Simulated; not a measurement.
ZrAs:

```
Zr As
1.0
     2.94855    0.00000    0.00000
    -1.47428    2.55352    0.00000
     0.00000    0.00000    5.81008
Zr As
1 1
Cartesian
  0.0000 0.0000 2.2580
  0.0000 0.0000 5.7292
```

The cell was built by a generator and needn't be a form met in nature.

- Program: an electronic-structure code
- Task: relaxation of cell and atoms
- Functional: PBEsol
- Dispersion: D4
- Potentials or basis: built-in PAW
- Cutoff: 420 eV (not typed: the program's choice for these potentials)
- k mesh: 10 × 10 × 5
- Occupations: fermi-dirac, width 0.05 eV
- Spin: no spin polarisation

At the start: volume 21.87 Å³/atom.

Where does the relaxation end?

It ends after 8 steps and the volume is 21.20 Å³/atom (-3.1 %); space group P6/mmm (No. 191, to 0.05 Å).

The path:
```tsv
step	energy change (eV)	largest force (eV/Å)	volume (Å³)
1	0.0000	4.7077	43.75
2	-0.9576	1.0176	43.62
3	-1.1469	0.1556	41.54
4	-1.1565	0.1250	42.71
5	-1.1575	0.0621	42.55
6	-1.1581	0.0010	42.40
7	-1.1581	0.0001	42.39
8	-1.1581	0.0001	42.39
```

Final structure:
```
Zr As
1.0
     3.03412    0.00000    0.00000
    -1.51706    2.62762    0.00000
     0.00000    0.00000    5.31752
Zr As
1 1
Direct
  0.00000 0.00000 0.43736
  0.00000 0.00000 0.93736
```

Caveat: the plane-wave basis is chosen anew once the cell has moved, so the energies of steps on either side of that aren't comparable; the PAW data sets come from PBE, with cores solved anew for the run's functional, which leaves a small shift of forces and pressure.

The PBEsol+D4 cell relaxation behind this (2 atoms in its input) took 23 s of wall time on 2 threads of Intel Xeon Platinum 8259CL (Skylake/Cascade Lake), with a peak memory of 0.44 GiB. Command: `dft run input.yaml --threads 2 --pin off --max-ram 5632MiB --backend cpu --events-out ev --progress --plain --runs-dir out`. The host was shared, and the program was a development build.
